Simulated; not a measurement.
Input and output of a single-point calculation on MgGeP₂ on the sites of AlCuO2 (No. 166) (a PAW code, r2SCAN+rVV10). The cell was relaxed beforehand with r2SCAN+rVV10.

```yaml
crystal:
  lattice:
    - [2.1288447518, 1.229089092, 6.4858399388]
    - [-2.1288447518, 1.229089092, 6.4858399388]
    - [0.0, -2.4581781795, 6.4858399397]
  atoms:
    - { symbol: Mg, position: [0.5, 0.5, 0.5] }
    - { symbol: Ge, position: [0.0, 0.0, 0.0] }
    - { symbol: P, position: [0.891795448, 0.891795448, 0.891795448] }
    - { symbol: P, position: [0.108204552, 0.108204552, 0.108204552] }
kpoints:
  mp_grid: { grid: [8, 8, 8] }
  band_path:
    path:
      - [0.0, 0.0, 0.0]
      - [0.5, 0.5, 0.5]
      - [0.8093922932, 0.1906077068, 0.5]
      - [0.5, -0.1906077068, 0.1906077068]
      - [0.5, 0.0, 0.0]
      - [0.3453038534, -0.3453038534, 0.0]
      - [0.6546961466, 0.0, 0.3453038534]
      - [0.5, 0.0, 0.5]
    npoints: 1
hamiltonian:
  xc: r2scan
  dispersion: rvv10
scf:
  occupations: { method: fermi_dirac, width: 0.03 }
  n_extra_bands: 5
output:
  forces: true
  stress: true
  eigenvalues: true
```

In the abridged output below, numbers in square brackets stand for lines, or ends of lines, that were taken out.
```
Functional definition: r2SCAN+rVV10
Crystal: 4 atoms, lattice volume = 101.823 Å³
Basis set: ecut = 500 eV, 2591 PW (Γ), FFT grids on a1−a3, a2−a3, a3
Bands: 22, of which v1, the nominal top of the filled ones, is band 17 counted from 1 (16 counted from 0)
Symmetry: 12 space group operations
Space group: R-3m (ITA 166)
k-points: 65 of 512
rVV10 density: all electrons in the spheres
SCF 1 converged in 8 iterations: F = -7744.264796 eV  dr2 = 2.30e-8
Free energy (F): -7744.264796 eV
Internal energy: -7744.264610 eV  (E = F + TS)
E sigma→0 (E₀):  -7744.264703 eV
Entropy (-TS):   -0.000186 eV (-0.046 meV/atom)
[1]
--- Per-component energies (eV) ---
  E_band       = -606.479286
  E_kinetic    = 322.875624
  E_local      = -4760.261123
  E_nonlocal   = 582.036405
  E_hartree    = 1926.593385
  E_xc         = -208.036630
  E_vxc        = -233.694341
  E_paw        = -3481.125064
  E_vpaw       = -383.085870
  E_vtau       = 12.464909
  E_ewald      = -2125.053591
  E_core_change = -1.293658
  E_smearing   = -0.000186
--- Forces (eV/Å), atoms counted from 1 ---
  atom   1  Mg      0.00000      0.00000      0.00000
  atom   2  Ge      0.00000      0.00000      0.00000
  atom   3  P       0.00000      0.00000    -0.00114
  atom   4  P       0.00000      0.00000      0.00114
--- Stress (GPa, compression-positive) ---
[2]
--- Band table (eV; the first three rows and the last of 65) ---
[3]
```

The rows of the band table are 0: (0, 0, 0) = Γ, 1: (0, 0, 1/8), 2: (0, 0, 1/4), 64: (-1/2, -1/2, -1/2) = T.

Task: What stood in the gaps? They hold the Fermi energy and the band table, the stress.

Result:
```
[1]
Fermi energy:    4.581398 eV
[2]
       -0.023131       0.000000       0.000000
        0.000000      -0.023131       0.000000
        0.000000       0.000000       0.007275
  P = ⅓ Tr σ = -0.0130 GPa (-0.130 kbar)
[3]
  k-point 0: bands = […, -3.5694, 2.7567, 3.2572, 3.2572, 3.5020, 3.5020, 5.9890, 7.5939, 7.5939, 7.9843, …]
  k-point 1: bands = […, -3.4378, 2.1939, 2.7873, 3.0863, 3.4492, 3.4894, 6.3758, 6.9926, 7.7032, 8.5008, …]
  k-point 2: bands = […, -3.0961, 1.0199, 2.3280, 2.7890, 3.1627, 3.2529, 5.8908, 6.8260, 7.8998, 8.8909, …]
  k-point 64: bands = […, -0.9480, -0.3525, 2.7548, 2.7548, 4.3371, 4.3371, 7.1399, 7.1399, 7.1831, 7.8924, …]
```
Only the leading digits can be foreseen; the rest is this run's record.

The r2SCAN+rVV10 gap is indirect, 0.27 eV (k = (1/8, 3/8, 3/8) to k = (1/8, 1/8, -3/8)), below the direct gap of 1.22 eV at k = (1/4, 1/4, -3/8). Edges are sought over the mesh and the listed points. The mean stress is close to zero (-0.01 GPa).

Command: `dft run input.yaml --threads 2 --pin off --max-ram 2211MiB --backend cpu --events-out ev --progress --plain --runs-dir out`. Wall time 26 s on 2 threads of Intel(R) Xeon(R) Platinum 8259CL CPU @ 2.50GHz (Skylake/Cascade Lake), on a shared host; peak host memory 0.87 GiB.

Simulation only: spin-unpolarised, and no claim that this is the phase found in nature.

The runs are scalar-relativistic, without spin-orbit coupling.
